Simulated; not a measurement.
# CsAgCl2: the cell at several levels of theory

How does the equilibrium cell of the published phase of CsAgCl2 (Cmcm) depend on the functional? It is relaxed with PBE and r2SCAN.

The runs shown are made with an electronic-structure code. PAW datasets, plane waves, zero pressure. (Simulation; spin polarisation is off.)

**1. The structure to begin with**

Space group Cmcm (No. 63), orthorhombic; conventional cell a = 4.374 Å, b = 19.199 Å, c = 5.685 Å, 29.84 Å³ an atom. Around Cs lie 8 Cl at 3.42–3.67 Å; around Ag lie 5 Cl at 2.48–2.87 Å; around Cl lie 4 Ag at 2.67–2.87 Å and 2 Cs at 3.42 Å; around Cl lie 1 Ag at 2.48 Å and 6 Cs at 3.59–3.67 Å.

The structure in full:

```xyz
8
Lattice="2.1868 -9.5995 0.0000 2.1868 9.5995 0.0000 0.0000 0.0000 5.6850" Properties=species:S:1:pos:R:3 pbc="T T T"
Cs    2.1868    1.5935    1.4212
Cs    2.1868   -1.5935    4.2637
Ag    2.1868    5.7616    1.4212
Ag    2.1868   -5.7616    4.2637
Cl    2.1868   -5.3776    1.4212
Cl    2.1868    5.3776    4.2637
Cl    2.1868    8.2460    1.4212
Cl    2.1868   -8.2460    4.2637
```

**2. Relaxing with PBE**

input.yaml reads:

```yaml
crystal:
  lattice:
    - [2.1868, -9.5995, 0.0]
    - [2.1868, 9.5995, 0.0]
    - [0.0, 0.0, 5.685]
  atoms:
    - { symbol: Cs, position: [0.417, 0.583, 0.25] }
    - { symbol: Cs, position: [0.583, 0.417, 0.75] }
    - { symbol: Ag, position: [0.1999, 0.8001, 0.25] }
    - { symbol: Ag, position: [0.8001, 0.1999, 0.75] }
    - { symbol: Cl, position: [0.7801, 0.2199, 0.25] }
    - { symbol: Cl, position: [0.2199, 0.7801, 0.75] }
    - { symbol: Cl, position: [0.0705, 0.9295, 0.25] }
    - { symbol: Cl, position: [0.9295, 0.0705, 0.75] }
kpoints:
  mp_grid: { grid: [6, 6, 4] }
hamiltonian:
  xc: pbe
scf:
  occupations: { method: fermi_dirac, width: 0.02 }
relax:
  f_tol: 0.005
  cell: {}
output:
  write_density: true
  write_potential: true
  elf: true
  volumetric_format: npy
```

Command:

```
$ dft run input.yaml --threads 2 --pin off --max-ram 18432MiB --backend cpu --events-out ev --progress --plain --runs-dir out
```

The runs that follow: Relaxing with r2SCAN.

Before running it: what results should come out? Wanted: for each run, a; b; c; volume; space group; SCF geometries.

As calculated:

```
 level  a (Å)   b (Å)  c (Å)  volume (Å³/atom)  space group  SCF geometries
   PBE  4.475  19.528  5.781            31.570         Cmcm               6
r2SCAN  4.417  19.283  5.650            30.073         Cmcm               6
```

What this shows: The first relaxation changed the volume by +5.8 % from the start. The volume runs from r2SCAN (least) to PBE (most), a spread of 5.0 %, or 1.6 % in length if all axes shared it alike.

Wall-clock times with 8 atoms in the input: PBE relaxation, 54 s; r2SCAN relaxation, 1.9 min. They ran on 2 threads of AMD EPYC 7R13 (Zen 3). Each time covers all that its run computed. The hosts were shared, so the times are rough. The program was a development build.
